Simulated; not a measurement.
## Energy ranking of Hf₃GeRu structures

The calculation used DFT PBE, scalar-relativistic, plane waves, PAW. All cells share a 420 eV cutoff and Γ-centred k meshes spaced at most about 0.3 Å⁻¹ (about 0.25 or finer for metals, 2π included). No spin polarisation.

The zero of energy is the elements' standard structures at the same level; no fitted shifts are applied.

All energies are static (0 K, no zero-point motion). Only the structures computed here compete, so a lower one can exist. These runs have no spin–orbit coupling, which can matter for Hf.

Invented guesses were relaxed alike, and ends that match in structure were merged. ΔE counts from the first row. Coordination counts Hf or Ru atoms around Ge (for each partner element, those within 1.25 times its shortest distance or 1.15 times the sum of covalent radii, where it is the nearest in units of that sum or under 1.3; the shortest distance is added where it is long for a bond). The ends were matched against large subsets of the Crystallography Open Database and the Materials Project, so a missing match doesn't prove that a structure is unreported.

```tsv
#	reached from	type and space group	atoms	Å³/atom	coordination	ΔE (meV/atom)	gap on mesh (eV)	in databases
1	CsCrCl3 type (P6_3mc), changed on relaxing	P6_3/mmc (No. 194)	10	20.8	Ge 6	0	0.00	no match
2	random cell	antiperovskite, Pm-3m (No. 221)	5	24.2	Ge 12 from 3.5 Å	167	0.00	no match
3	KTaO3 type (Pm-3m)	antiperovskite, Pm-3m (No. 221)	5	23.1	Ge 6	601	0.00	no match
```

The lowest: Space group P6_3/mmc (No. 194), hexagonal, a = 7.210 Å, c = 4.615 Å. Around Hf lie 2 Ge at 2.69 Å, 2 Ru at 2.88 Å, 2 Hf at 2.99 Å and 4 Hf at 3.35 Å; around Ge lie 2 Ge at 2.31 Å and 6 Hf at 2.69 Å; around Ru lie 6 Hf at 2.88 Å. Its energy over the elements is +0.16 eV/atom. The separate elements lie lower, so it is unstable against them. An observed structure of this formula, if there is one, may be missing.

```xyz
10
Lattice="7.2097 0.0000 0.0000 -3.6049 6.2438 0.0000 0.0000 0.0000 4.6146" Properties=species:S:1:pos:R:3 pbc="T T T"
Hf   -1.4962    5.0264    1.1536
Hf    2.1086    1.2174    3.4609
Hf    0.0000    2.4349    1.1536
Hf    5.1011    1.2174    3.4609
Hf    1.4962    5.0264    1.1536
Hf    3.6049    3.8089    3.4609
Ge    0.0000    0.0000    0.0000
Ge    0.0000    0.0000    2.3073
Ru    0.0000    4.1625    3.4609
Ru    3.6049    2.0813    1.1536
```

The second: Space group Pm-3m (No. 221), cubic, a = 4.945 Å. Hf is surrounded by 2 Ru at 2.47 Å, 4 Ge at 3.50 Å and 8 Hf at 3.50 Å; around Ge lie 12 Hf at 3.50 Å; around Ru lie 6 Hf at 2.47 Å. Counting Hf or Ru atoms around Ge, the first has Ge 6 and the second has Ge 12 from 3.5 Å. The first holds Ge–Ge chains (shortest 2.31 Å); in the second the shortest Ge–Ge distance is 4.95 Å. Cells relaxed within their symmetry can be saddle points. Some structure types and database cells were kept out of the candidates from the start, so a known form may be missing.
